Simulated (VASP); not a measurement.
## A VASP 6.6.1 single-point calculation on BP

INCAR

```
IBRION = -1
EDIFF = 1E-7
LASPH = .TRUE.
NBANDS = 16
NSW = 0
ENCUT = 700
NELM = 120
SIGMA = 0.2
GGA = PE
LWAVE = .FALSE.
ISMEAR = -5
ISIF = 2
LCHARG = .FALSE.
LREAL = .FALSE.
PREC = Accurate
```

KPOINTS

```
KPOINTS created by Atomic Simulation Environment
0
Gamma
12 12 6
0 0 0
```

POSCAR

```
B  P
 1.0000000000000000
     3.1908130447863896    0.0000000000000000    0.0000000000000000
    -1.5954065223931948    2.7633251555117870    0.0000000000000000
     0.0000000000000000    0.0000000000000000    5.4012790348999999
 B   P
   2   2
Cartesian
 -0.0000000000000001  1.8422167703411909  0.0049070977549463
  1.5954065223931944  0.9211083851705955  2.7055466152049461
 -0.0000000000000001  1.8422167703411909  2.0205725403325530
  1.5954065223931944  0.9211083851705955  4.7212120577825525
```

The recommended PBE PAW datasets give the neutral cell 16 valence electrons.

Command

```
mpirun -np 1 vasp_std
```

**Question.** How does this run end, and what does it give?

**Answer.** It converged. Results: gap between bands v and c on the k mesh 1.06 eV; least direct gap on the k mesh 2.79 eV; pressure -2.1 GPa; largest force 0.02 eV/Å. Band v is the last that the valence electrons fill when counted band by band, and c is the next.

OSZICAR

```
N       E                     dE             d eps       ncg     rms          rms(c)
DAV:   1     0.435903175374E+02    0.43590E+02   -0.81843E+03  2432   0.112E+03
DAV:   2    -0.242735039020E+02   -0.67864E+02   -0.61342E+02  3408   0.176E+02
DAV:   3    -0.271217346963E+02   -0.28482E+01   -0.28278E+01  3464   0.331E+01
DAV:   4    -0.271425365096E+02   -0.20802E-01   -0.20799E-01  2832   0.333E+00
DAV:   5    -0.271427720158E+02   -0.23551E-03   -0.23550E-03  3440   0.352E-01    0.991E+00
DAV:   6    -0.259840726454E+02    0.11587E+01   -0.11836E+00  3344   0.680E+00    0.550E+00
DAV:   7    -0.258144135186E+02    0.16966E+00   -0.39737E-01  3432   0.359E+00    0.157E+00
DAV:   8    -0.258002635999E+02    0.14150E-01   -0.39149E-02  2976   0.125E+00    0.290E-01
DAV:   9    -0.258009042446E+02   -0.64064E-03   -0.25787E-03  3240   0.330E-01    0.104E-01
DAV:  10    -0.258011957031E+02   -0.29146E-03   -0.35021E-04  2848   0.113E-01    0.385E-02
DAV:  11    -0.258012343216E+02   -0.38618E-04   -0.36853E-05  3288   0.386E-02    0.305E-02
DAV:  12    -0.258012364578E+02   -0.21362E-05   -0.37719E-06  2912   0.116E-02    0.339E-03
DAV:  13    -0.258012376442E+02   -0.11864E-05   -0.21005E-06  3016   0.897E-03    0.545E-03
DAV:  14    -0.258012376412E+02    0.30604E-08   -0.78712E-08  2504   0.217E-03
   1 F= -.25801238E+02 E0= -.25801238E+02  d E =0.000000E+00
```

On sound settings PBE gives a gap of 1.06 eV on its mesh and a pressure of -2.2 GPa for the intended cell.

Run time: the VASP run behind this (4 atoms in its input) needed 88 s on one MPI rank of Intel Xeon Platinum 8488C. The host was shared with other jobs.
